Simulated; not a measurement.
Calculated 33S NMR of the central transition for La2S3 at a changed volume

Cell: an entry of the Crystallography Open Database (COD), relaxed with r2SCAN at fixed cell and then changed (volume scaled by 1.01).

Space group Pnma (No. 62); a = 7.6854, b = 4.2340, c = 16.0030 Å.

| site | Wyckoff | site symmetry | x | y | z |
| --- | --- | --- | --- | --- | --- |
| La1 | 4c | .m. | 0.1477 | 0.2500 | 0.2049 |
| La5 | 4c | .m. | 0.7639 | 0.2500 | 0.5441 |
| S9 | 4c | .m. | 0.0138 | 0.2500 | 0.3908 |
| S13 | 4c | .m. | 0.1463 | 0.2500 | 0.7802 |
| S17 | 4c | .m. | 0.3708 | 0.2500 | 0.5668 |

One atom of each set is listed.

Computed with an electronic-structure code: DFT, r2SCAN, plane waves and PAW, scalar-relativistic, 500 eV cutoff, Γ-centred 4×7×2 k-points, Fermi–Dirac smearing 0.02 eV.

33S has I = 3/2 and Q = -69.40 mb (Pyykkö 2018); at 21.1 T its Larmor frequency is ν₀ = 69.0 MHz. Only the quadrupole interaction is simulated: positions count from each site's isotropic chemical shift, and J coupling is left out, as are shift anisotropy and dipolar coupling, which fast spinning averages.

(1) Give C_Q, η, the quadrupolar product P_Q = |C_Q|(1 + η²/3)^½, the second-order isotropic shift and the breadth of the pattern (fast magic-angle spinning) for each S site.

Results:

(1) 

```json
{"site": "S9", "first shell": "5 La at 2.91–3.20 Å", "C_Q (MHz)": "6.26", "η": "0.20", "P_Q (MHz)": "6.30", "δ_QIS (ppm)": "-208", "breadth (kHz)": "32.4"}
{"site": "S13", "first shell": "5 La at 2.90–3.11 Å", "C_Q (MHz)": "-5.71", "η": "0.76", "P_Q (MHz)": "6.24", "δ_QIS (ppm)": "-204", "breadth (kHz)": "32.1"}
{"site": "S17", "first shell": "5 La at 2.95–3.06 Å", "C_Q (MHz)": "3.96", "η": "0.97", "P_Q (MHz)": "4.53", "δ_QIS (ppm)": "-108", "breadth (kHz)": "16.4"}
```

δ_QIS = −(ν_Q²/30ν₀²)[I(I+1) − 3/4](1 + η²/3) × 10⁶ ppm with ν_Q = 3|C_Q|/[2I(2I−1)]; it falls as 1/B₀² in ppm, and the breadth as 1/B₀ in kHz.

The broadest static pattern spans 104 kHz. The table holds for spinning faster than that; slower spinning leaves sidebands.

Without spin–orbit coupling (the program notes it for La) the gradients can shift by some per cent, and by up to a factor of two, as the program warns.

Time and hardware: the run behind this (20 atoms in its input) took 29 s (wall time) on 4 threads of AMD EPYC 9R45 (Zen 5). Launch command: `dft run input.yaml --threads 4 --pin off --max-ram 8192MiB --backend cpu --events-out ev --progress --plain --runs-dir out`. The host was shared, and the program was a development build.
